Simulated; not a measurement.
# Ti6Ge5 under strain — coordination and ⁴⁹Ti quadrupole coupling

Cell: a refined structure from the COD, relaxed with PBE at fixed cell and then changed (z stretched by 2 %, ions relaxed).

```
CELL_PARAMETERS angstrom
-3.97700 8.45750 2.66883
3.97700 -8.45750 2.66883
3.97700 8.45750 -2.66883
ATOMIC_POSITIONS crystal
Ti 0.14150 0.11208 0.25358
Ti 0.85850 0.88792 0.74642
Ti 0.64150 0.38792 0.02942
Ti 0.35850 0.61208 0.97058
Ti 0.43716 0.24273 0.67989
Ti 0.56284 0.75727 0.32011
Ti 0.93716 0.25727 0.19444
Ti 0.06284 0.74273 0.80556
Ti 0.05822 0.75000 0.30822
Ti 0.44178 0.75000 0.69178
Ti 0.94178 0.25000 0.69178
Ti 0.55822 0.25000 0.30822
Ge 0.28873 0.29890 0.58763
Ge 0.71127 0.70110 0.41237
Ge 0.78873 0.20110 0.98984
Ge 0.21127 0.79890 0.01016
Ge 0.06844 0.40296 0.47141
Ge 0.93156 0.59704 0.52859
Ge 0.56844 0.09704 0.66548
Ge 0.43156 0.90296 0.33452
Ge 0.75000 0.75000 0.00000
Ge 0.25000 0.25000 0.00000
```

Atoms are numbered from 1 in the order listed; like atoms form one site, named after its first atom.

Computed with an electronic-structure code: DFT, PBE, plane waves and PAW, scalar-relativistic, 420 eV cutoff, Γ-centred 8×8×8 k-points, Fermi–Dirac smearing 0.05 eV.

Q(⁴⁹Ti) = 247.0 mb.

Question: Order the Ti environments from the weakest to the strongest quadrupole coupling.
A. Ti1: 7 Ge at 2.62–3.00 Å, 7 Ti at 3.20–3.24 Å; also 3 Ti at 3.47–3.64 Å
B. Ti9: 6 Ge at 2.59–2.75 Å, 2 Ti at 2.67 Å
C. Ti5: 7 Ge at 2.50–2.91 Å; also 5 Ti at 3.20–3.23 Å

Answer: A (11.0 MHz, η = 0.82), C (16.8 MHz, η = 0.94), B (19.3 MHz, η = 0.90).

The run finds no gap above 0.1 eV (a metal, or nearly one), so the gradients can move by 10 % or more with the k-mesh.

Cost: the run behind this (22 atoms in its input) took 6.7 min of wall time on 4 threads of Arm Neoverse V2, with a peak memory of 4.9 GiB. The command was `dft run input.yaml --threads 4 --pin off --max-ram 8192MiB --backend cpu --events-out ev --progress --plain --runs-dir out`. The host was shared, so the time is rough. The program was a development build.
